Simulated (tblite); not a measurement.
## WSe₂: one setting at a time in tblite

Simulated with tblite 0.8.0. This is a test of settings. The cell was built from a prototype and was relaxed with r2SCAN in plane waves (unnamed code). It may be hypothetical. It is a single sheet, repeated along a and b, with vacuum along c. All runs are without spin polarisation.

In-plane lattice: a = 3.328 Å, b = 3.328 Å, γ = 120.0°; thickness between the outer nuclei 3.35 Å. Around W lie 6 Se at 2.55 Å; around Se lie 3 W at 2.55 Å.

The base run uses GFN1-xTB on a cluster of 27 atoms.

```python
import json
from ase import Atoms
from ase.build import make_supercell
from ase.units import Bohr, GPa, Hartree
from tblite.interface import Calculator

atoms = Atoms(['W', 'Se', 'Se'],
              cell=[[3.32784646, 0.0, 0.0], [-1.66392323, 2.88199957, 0.0], [0.0, 0.0, 30.72192972]],
              scaled_positions=[[0.0, 0.0, 0.292950348], [0.333333333, 0.666666667, 0.347397412], [0.666666667, 0.333333333, 0.238503284]],
              pbc=True)
cluster = make_supercell(atoms, [[3, 0, 0], [0, 3, 0], [0, 0, 1]])
calc = Calculator('GFN1-xTB', cluster.numbers, cluster.positions / Bohr, lattice=cluster.cell[:] / Bohr, periodic=cluster.pbc)
calc.set('temperature', 0.02 / Hartree)
calc.set('max-iter', 150)
res = calc.singlepoint()
levels = res.get('orbital-energies') * Hartree
nv = round(res.get('orbital-occupations').sum() / 2)
cells = len(cluster) // len(atoms)
out = {'energy_per_cell': res.get('energy') * Hartree / cells, 'homo': levels[nv - 1], 'lumo': levels[nv],
       'stress': (-res.get('virial') * Hartree / cluster.get_volume() / GPa).tolist(), 'charges': res.get('charges')[:len(atoms)].tolist(), 'electrons': 2 * nv / cells}
json.dump(out, open('results.json', 'w'))
for key, value in out.items():
    print(key, value)
```

Command: `python run.py`. It took 0.89 s on 1 thread of Arm Neoverse V2 (shared host), peak memory 0.1 GiB.

It converged with a gap of 0.16 eV. xTB was fitted to molecules, so gaps, charges and pressures of solids can be far off.

Each further run moved one setting: temperature (electronic temperature in eV); mixer-damping (damping of the charge mixer); cluster (size of the cluster in conventional cells). Changes are from the base run, which isn't itself converged in every setting; energies of another Hamiltonian, functional, basis or charge aren't compared, and those at a high electronic temperature are mostly its entropy term.

```csv
setting,how it ended,gap change (eV),energy change (meV/atom),pressure change (GPa),time (s)
temperature = 0.1,converged,0.06,-13.5,–,0.89
mixer-damping = 0.1,converged,0.00,0.0,–,0.91
temperature = 0.001,converged,-0.01,0.2,–,0.9
cluster = 1x1x1 (poor on purpose),converged,-0.13,4295.5,–,0.54
cluster = 4x4x1,converged,-0.02,68.6,–,1.4
```

mixer-damping = 0.1 changes nothing that matters here. temperature = 0.001 changes nothing that matters here.

No spin-orbit coupling is included; it can move band edges with weight on the heavy atoms by tenths of an eV.
